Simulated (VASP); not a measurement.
**LaSb in VASP: relaxing the cell with several functionals**

Where does LaSb built on the rocksalt prototype come to rest with PBEsol and LDA?

The runs shown are made with VASP 6.6.1. PAW datasets, plane waves, zero pressure. The values are computed, spin-unpolarised, and not measurements.

## Step 1: The system as given

The cell comes from an earlier relaxation with PBE in another program.

Space group Fm-3m (No. 225), cubic; a = 6.553 Å in the conventional setting, 35.17 Å³ an atom. Near La stand 6 Sb at 3.28 Å; near Sb stand 6 La at 3.28 Å.

Structure file:

```xyz
2
Lattice="0.0000 3.2763 3.2763 3.2763 0.0000 3.2763 3.2763 3.2763 0.0000" Properties=species:S:1:pos:R:3 pbc="T T T"
La    0.0000    0.0000    0.0000
Sb    3.2763    3.2763    3.2763
```

## Step 2: PBEsol: cell and atoms

Input file INCAR:

```
ENCUT = 600.000000
SIGMA = 0.020000
EDIFF = 1.00e-07
EDIFFG = -5.00e-03
GGA = PS
PREC = Accurate
IBRION = 2
ISIF = 3
ISMEAR = -1
NBANDS = 15
NELM = 120
NSW = 40
LASPH = .TRUE.
LCHARG = .FALSE.
LWAVE = .FALSE.
LREAL = .FALSE.
```

Input file KPOINTS:

```
KPOINTS created by Atomic Simulation Environment
0
Gamma
6 6 6
0 0 0
```

Input file POSCAR:

```
La Sb
 1.0000000000000000
    -0.0000000000000000    3.2763314879537089    3.2763314879537089
     3.2763314879537089   -0.0000000000000000    3.2763314879537089
     3.2763314879537089    3.2763314879537089   -0.0000000000000000
 La  Sb
   1   1
Cartesian
  0.0000000000000000 -0.0000000000000000 -0.0000000000000000
  3.2763314879537089  3.2763314879537089  3.2763314879537089
```

The run uses the recommended PBE PAW datasets (16 valence electrons a neutral cell).

Launch:

```bash
mpirun -np 1 vasp_std
```

The first run moved the cell so far that it was started again from its end, on a fresh basis. The second run's POSCAR:

```
La Sb
 1.0000000000000000
     0.0000000000000000    3.2284879289415240    3.2284879289415240
     3.2284879289415240    0.0000000000000000    3.2284879289415240
     3.2284879289415240    3.2284879289415240   -0.0000000000000000
 La  Sb
   1   1
Cartesian
  0.0000000000000000  0.0000000000000000  0.0000000000000000
  3.2284879289415240  3.2284879289415240  3.2284879289415240
```

The files below are the second run's.

Standard output, without the iteration lines:

```text
POSCAR found type information on POSCAR LaSb
 POSCAR found :  2 types and       2 ions
 -----------------------------------------------------------------------------
|                                                                             |
|                                                                             |
|     You enforced a specific xc type in the INCAR file but a different       |
|     I HOPE YOU KNOW WHAT YOU ARE DOING!                                     |
|                                                                             |
 -----------------------------------------------------------------------------

 LDA part: xc-table for (Slater+PW92), standard interpolation
 POSCAR, INCAR and KPOINTS ok, starting setup
 FFT: planning ... GRIDC
 FFT: planning ... GRID_SOFT
 FFT: planning ... GRID
 WAVECAR not read
 WARNING: random wavefunctions but no delay for mixing, default for NELMDL
 entering main loop
 curvature:   0.00 expect dE= 0.000E+00 dE for cont linesearch  0.000E+00
 search vector abs. value=  0.128E-06
 reached required accuracy - stopping structural energy minimisation
```

OSZICAR:

```text
N       E                     dE             d eps       ncg     rms          rms(c)
DAV:   1     0.132156141353E+03    0.13216E+03   -0.59654E+03   480   0.139E+03
DAV:   2     0.638855901537E+00   -0.13152E+03   -0.12101E+03   624   0.195E+02
DAV:   3    -0.117499102387E+02   -0.12389E+02   -0.12195E+02   715   0.100E+02
DAV:   4    -0.124722394279E+02   -0.72233E+00   -0.72055E+00   847   0.185E+01
DAV:   5    -0.124904175502E+02   -0.18178E-01   -0.18170E-01   614   0.282E+00    0.340E+00
DAV:   6    -0.124163926126E+02    0.74025E-01   -0.15950E-01   681   0.198E+00    0.216E+00
DAV:   7    -0.124009435149E+02    0.15449E-01   -0.73016E-02   773   0.164E+00    0.638E-01
DAV:   8    -0.124027843127E+02   -0.18408E-02   -0.13773E-02   771   0.984E-01    0.130E-01
DAV:   9    -0.124033791200E+02   -0.59481E-03   -0.28141E-03   838   0.408E-01    0.873E-02
DAV:  10    -0.124035242349E+02   -0.14511E-03   -0.18968E-04   772   0.866E-02    0.718E-02
DAV:  11    -0.124037784844E+02   -0.25425E-03   -0.81426E-04   691   0.207E-01    0.377E-02
DAV:  12    -0.124038567169E+02   -0.78233E-04   -0.50442E-04   895   0.128E-01    0.130E-02
DAV:  13    -0.124038598976E+02   -0.31806E-05   -0.15438E-05   701   0.269E-02    0.100E-02
DAV:  14    -0.124038629687E+02   -0.30711E-05   -0.20061E-05   745   0.296E-02    0.155E-03
DAV:  15    -0.124038630426E+02   -0.73979E-07   -0.20999E-06   836   0.965E-03    0.682E-04
DAV:  16    -0.124038631213E+02   -0.78623E-07   -0.14103E-07   473   0.337E-03
   1 F= -.12403863E+02 E0= -.12403553E+02  d E =-.124039E+02
```

OUTCAR, selected sections:

```text
k-points           NKPTS =     16   k-points in BZ     NKDIM =     16   number of bands    NBANDS=     15

   NELECT =      16.0000    total number of electrons

   dimension x,y,z NGX =    36 NGY =   36 NGZ =   36
   dimension x,y,z NGXF=    72 NGYF=   72 NGZF=   72

  energy-cutoff  :      600.00
  volume of cell :       67.30
      direct lattice vectors                 reciprocal lattice vectors
     0.000000000  3.228487929  3.228487929    -0.154871262  0.154871262  0.154871262
     3.228487929  0.000000000  3.228487929     0.154871262 -0.154871262  0.154871262
     3.228487929  3.228487929  0.000000000     0.154871262  0.154871262 -0.154871262

 k-points in reciprocal lattice and weights: KPOINTS created by Atomic Simulation Env
   0.00000000  0.00000000  0.00000000       0.005
   0.16666667  0.00000000  0.00000000       0.037
   0.33333333  0.00000000  0.00000000       0.037
   0.50000000  0.00000000  0.00000000       0.019
   0.16666667  0.16666667  0.00000000       0.028
   0.33333333  0.16666667  0.00000000       0.111
   0.50000000  0.16666667  0.00000000       0.111
  -0.33333333  0.16666667  0.00000000       0.111
[... 8 more k-points ...]

 E-fermi :   6.6024

 k-point     1 :       0.0000    0.0000    0.0000
  band No.  band energies     occupation
      1     -25.7250      2.00000
      2      -9.3496      2.00000
      3      -9.3496      2.00000
      4      -9.3496      2.00000
      5      -2.2669      2.00000
      6       6.9621      0.00000
      7       6.9621      0.00000
      8       6.9621      0.00000
      9       7.9567      0.00000
     10       7.9567      0.00000
     11       7.9567      0.00000
     12       8.7024      0.00000
     13       8.7024      0.00000
     14       8.7851      0.00000
     15       9.2088      0.00000

 k-point     2 :       0.1667    0.0000    0.0000
  band No.  band energies     occupation
      1     -25.7200      2.00000
      2      -9.4483      2.00000
      3      -9.3531      2.00000
      4      -9.3531      2.00000
      5      -1.9663      2.00000
      6       5.7093      2.00000
      7       6.1921      2.00000
      8       6.1921      2.00000
      9       8.0734      0.00000
     10       8.2670      0.00000
     11       8.2670      0.00000
     12       8.9972      0.00000
     13       8.9972      0.00000
     14       8.9972      0.00000
     15       9.2118      0.00000

 k-point     3 :       0.3333    0.0000    0.0000
  band No.  band energies     occupation
      1     -25.7099      2.00000
      2      -9.6330      2.00000
      3      -9.3601      2.00000
      4      -9.3601      2.00000
      5      -1.2921      2.00000
      6       4.1250      2.00000
      7       5.3510      2.00000
      8       5.3510      2.00000
      9       8.3414      0.00000
     10       8.7660      0.00000
     11       8.7660      0.00000
     12       9.0979      0.00000
     13       9.0979      0.00000
     14       9.1464      0.00000
     15       9.2179      0.00000

 k-point     4 :       0.5000    0.0000    0.0000
  band No.  band energies     occupation
      1     -25.7048      2.00000
      2      -9.7199      2.00000
      3      -9.3636      2.00000
      4      -9.3636      2.00000
      5      -0.8868      2.00000
      6       3.4245      2.00000
      7       5.0461      2.00000
      8       5.0461      2.00000
      9       8.6337      0.00000
     10       8.9097      0.00000
     11       8.9097      0.00000
     12       9.1172      0.00000
     13       9.1172      0.00000
     14       9.1786      0.00000
     15       9.2209      0.00000

[... the tables of k-points 5 to 16 left out ...]

  Total       -0.0013301     -0.0013301     -0.0013301     -0.0000000      0.0000000      0.0000000
  in kB       -0.0316634     -0.0316634     -0.0316634     -0.0000000      0.0000000      0.0000000
  external PRESSURE =      -0.0316634 kB  Pullay stress =       0.0000000 kB

 POSITION                                       TOTAL-FORCE (eV/Angst)
 -----------------------------------------------------------------------------------
      0.00000      0.00000      0.00000        -0.000000      0.000000     -0.000000
      3.22849      3.22849      3.22849         0.000000      0.000000      0.000000
 -----------------------------------------------------------------------------------
    total drift:                                0.000000      0.000000      0.000000

  FREE ENERGIE OF THE ION-ELECTRON SYSTEM (eV)
  ---------------------------------------------------
  free  energy   TOTEN  =       -12.4038631213 eV

  energy  without entropy=      -12.4032433936  energy(sigma->0) =      -12.40355326
```

CONTCAR

```
La Sb
   1.00000000000000
     0.0000000000000000    3.2284879289415240    3.2284879289415240
     3.2284879289415240    0.0000000000000000    3.2284879289415240
     3.2284879289415240    3.2284879289415240    0.0000000000000000
  La              Sb
     1     1
Direct
     0.0000000000000000    0.0000000000000000    0.0000000000000000
     0.5000000000000000    0.5000000000000000    0.5000000000000000

  0.00000000E+00  0.00000000E+00  0.00000000E+00
  0.00000000E+00  0.00000000E+00  0.00000000E+00
```

Run time: 37 s. Hardware: 1 MPI rank of Intel Xeon Platinum 8488C, shared host; peak memory 0.22 GiB.

|  | before | after | change |
| --- | --- | --- | --- |
| a (Å) | 6.553 | 6.457 | -1.46 % |
| volume (Å³/atom) | 35.169 | 33.651 | -4.32 % |
| shortest distance (Å) | 3.276 | 3.228 | -1.46 % |
| space group | Fm-3m | Fm-3m | same |

## Step 3: Relaxation with LDA

Edit INCAR of step 2 so:

```diff
@@ -4,3 +4,3 @@
 EDIFFG = -5.00e-03
-GGA = PS
+GGA = CA
 PREC = Accurate
```

KPOINTS is that of step 2.

POSCAR is that of step 2.

Potentials: the recommended LDA PAW datasets, 16 valence electrons in the neutral cell.

Launch:

```bash
mpirun -np 1 vasp_std
```

The first run moved the cell so far that it was started again from its end, on a fresh basis. The second run's POSCAR:

```
La Sb
 1.0000000000000000
    -0.0000000000000000    3.2042368967323984    3.2042368967323984
     3.2042368967323984   -0.0000000000000000    3.2042368967323984
     3.2042368967323984    3.2042368967323984    0.0000000000000000
 La  Sb
   1   1
Cartesian
  0.0000000000000000  0.0000000000000000  0.0000000000000000
  3.2042368967323984  3.2042368967323984  3.2042368967323984
```

The files below are the second run's.

Standard output, without the iteration lines:

```text
POSCAR found type information on POSCAR LaSb
 POSCAR found :  2 types and       2 ions
 LDA part: xc-table for (Slater(with rela. corr.)+CA(PZ))
 , standard interpolation
 POSCAR, INCAR and KPOINTS ok, starting setup
 FFT: planning ... GRIDC
 FFT: planning ... GRID_SOFT
 FFT: planning ... GRID
 WAVECAR not read
 WARNING: random wavefunctions but no delay for mixing, default for NELMDL
 entering main loop
 curvature:   0.00 expect dE= 0.000E+00 dE for cont linesearch  0.000E+00
 search vector abs. value=  0.256E-05
 reached required accuracy - stopping structural energy minimisation
```

OSZICAR:

```text
N       E                     dE             d eps       ncg     rms          rms(c)
DAV:   1     0.136818936535E+03    0.13682E+03   -0.60526E+03   480   0.144E+03
DAV:   2     0.284866889874E+01   -0.13397E+03   -0.12095E+03   630   0.189E+02
DAV:   3    -0.122898025919E+02   -0.15138E+02   -0.14768E+02   660   0.111E+02
DAV:   4    -0.129959690925E+02   -0.70617E+00   -0.70379E+00   922   0.182E+01
DAV:   5    -0.130172329649E+02   -0.21264E-01   -0.21261E-01   571   0.299E+00    0.374E+00
DAV:   6    -0.129248722149E+02    0.92361E-01   -0.14609E-01   739   0.163E+00    0.232E+00
DAV:   7    -0.129031242135E+02    0.21748E-01   -0.86321E-02   796   0.146E+00    0.633E-01
DAV:   8    -0.129020784997E+02    0.10457E-02   -0.19128E-02   825   0.775E-01    0.147E-01
DAV:   9    -0.129016479739E+02    0.43053E-03   -0.24220E-03   852   0.343E-01    0.563E-02
DAV:  10    -0.129016422918E+02    0.56821E-05   -0.15326E-04   841   0.103E-01    0.180E-02
DAV:  11    -0.129016437756E+02   -0.14838E-05   -0.11193E-05   779   0.299E-02    0.716E-03
DAV:  12    -0.129016441594E+02   -0.38384E-06   -0.24051E-06   758   0.880E-03    0.129E-03
DAV:  13    -0.129016441680E+02   -0.85797E-08   -0.21853E-07   578   0.431E-03
   1 F= -.12901644E+02 E0= -.12901284E+02  d E =-.129016E+02
```

OUTCAR, selected sections:

```text
k-points           NKPTS =     16   k-points in BZ     NKDIM =     16   number of bands    NBANDS=     15

   NELECT =      16.0000    total number of electrons

   dimension x,y,z NGX =    36 NGY =   36 NGZ =   36
   dimension x,y,z NGXF=    72 NGYF=   72 NGZF=   72

  energy-cutoff  :      600.00
  volume of cell :       65.80
      direct lattice vectors                 reciprocal lattice vectors
     0.000000000  3.204236897  3.204236897    -0.156043394  0.156043394  0.156043394
     3.204236897  0.000000000  3.204236897     0.156043394 -0.156043394  0.156043394
     3.204236897  3.204236897  0.000000000     0.156043394  0.156043394 -0.156043394

 k-points in reciprocal lattice and weights: KPOINTS created by Atomic Simulation Env
   0.00000000  0.00000000  0.00000000       0.005
   0.16666667  0.00000000  0.00000000       0.037
   0.33333333  0.00000000  0.00000000       0.037
   0.50000000  0.00000000  0.00000000       0.019
   0.16666667  0.16666667  0.00000000       0.028
   0.33333333  0.16666667  0.00000000       0.111
   0.50000000  0.16666667  0.00000000       0.111
  -0.33333333  0.16666667  0.00000000       0.111
[... 8 more k-points ...]

 E-fermi :   6.7718

 k-point     1 :       0.0000    0.0000    0.0000
  band No.  band energies     occupation
      1     -25.3716      2.00000
      2      -9.0394      2.00000
      3      -9.0394      2.00000
      4      -9.0394      2.00000
      5      -2.1541      2.00000
      6       7.1138      0.00000
      7       7.1138      0.00000
      8       7.1138      0.00000
      9       8.1417      0.00000
     10       8.1417      0.00000
     11       8.1417      0.00000
     12       8.8153      0.00000
     13       8.9390      0.00000
     14       8.9390      0.00000
     15       9.2276      0.00000

 k-point     2 :       0.1667    0.0000    0.0000
  band No.  band energies     occupation
      1     -25.3658      2.00000
      2      -9.1502      2.00000
      3      -9.0429      2.00000
      4      -9.0429      2.00000
      5      -1.8373      2.00000
      6       5.8826      2.00000
      7       6.3596      2.00000
      8       6.3596      2.00000
      9       8.2123      0.00000
     10       8.4338      0.00000
     11       8.4338      0.00000
     12       9.0334      0.00000
     13       9.0793      0.00000
     14       9.0793      0.00000
     15       9.2307      0.00000

 k-point     3 :       0.3333    0.0000    0.0000
  band No.  band energies     occupation
      1     -25.3543      2.00000
      2      -9.3559      2.00000
      3      -9.0499      2.00000
      4      -9.0499      2.00000
      5      -1.1303      2.00000
      6       4.2860      2.00000
      7       5.5098      2.00000
      8       5.5098      2.00000
      9       8.4489      0.00000
     10       8.8386      0.00000
     11       8.8386      0.00000
     12       9.1275      0.00000
     13       9.1275      0.00000
     14       9.1701      0.00000
     15       9.2368      0.00000

 k-point     4 :       0.5000    0.0000    0.0000
  band No.  band energies     occupation
      1     -25.3485      2.00000
      2      -9.4522      2.00000
      3      -9.0534      2.00000
      4      -9.0534      2.00000
      5      -0.7056      2.00000
      6       3.5736      2.00000
      7       5.1994      2.00000
      8       5.1994      2.00000
      9       8.7011      0.00000
     10       8.9369      0.00000
     11       8.9369      0.00000
     12       9.1390      0.00000
     13       9.1390      0.00000
     14       9.1986      0.00000
     15       9.2399      0.00000

[... the tables of k-points 5 to 16 left out ...]

  Total       -0.0059482     -0.0059482     -0.0059482     -0.0000000      0.0000000      0.0000000
  in kB       -0.1448412     -0.1448412     -0.1448412     -0.0000000      0.0000000      0.0000000
  external PRESSURE =      -0.1448412 kB  Pullay stress =       0.0000000 kB

 POSITION                                       TOTAL-FORCE (eV/Angst)
 -----------------------------------------------------------------------------------
      0.00000      0.00000      0.00000         0.000000      0.000000      0.000000
      3.20424      3.20424      3.20424         0.000000      0.000000     -0.000000
 -----------------------------------------------------------------------------------
    total drift:                                0.000000      0.000000      0.000000

  FREE ENERGIE OF THE ION-ELECTRON SYSTEM (eV)
  ---------------------------------------------------
  free  energy   TOTEN  =       -12.9016441680 eV

  energy  without entropy=      -12.9009232226  energy(sigma->0) =      -12.90128370
```

CONTCAR

```
La Sb
   1.00000000000000
     0.0000000000000000    3.2042368967323984    3.2042368967323984
     3.2042368967323984    0.0000000000000000    3.2042368967323984
     3.2042368967323984    3.2042368967323984    0.0000000000000000
  La              Sb
     1     1
Direct
     0.0000000000000000    0.0000000000000000    0.0000000000000000
     0.5000000000000000    0.5000000000000000    0.5000000000000000

  0.00000000E+00  0.00000000E+00  0.00000000E+00
  0.00000000E+00  0.00000000E+00  0.00000000E+00
```

It took 21 s on 1 MPI rank of Intel Xeon Platinum 8488C, shared host; peak memory 0.19 GiB.

|  | before | after | change |
| --- | --- | --- | --- |
| a (Å) | 6.553 | 6.408 | -2.20 % |
| volume (Å³/atom) | 35.169 | 32.898 | -6.46 % |
| shortest distance (Å) | 3.276 | 3.204 | -2.20 % |
| space group | Fm-3m | Fm-3m | same |

## Step 4: Results

```
 level  a (Å)  volume (Å³/atom)  space group
PBEsol  6.457            33.651        Fm-3m
   LDA  6.408            32.898        Fm-3m
```

**Reading.** The PBEsol run changed the volume by -4.3 % from its own start of 35.17 Å³/atom. The volume spreads over 2.3 %, from LDA to PBEsol.
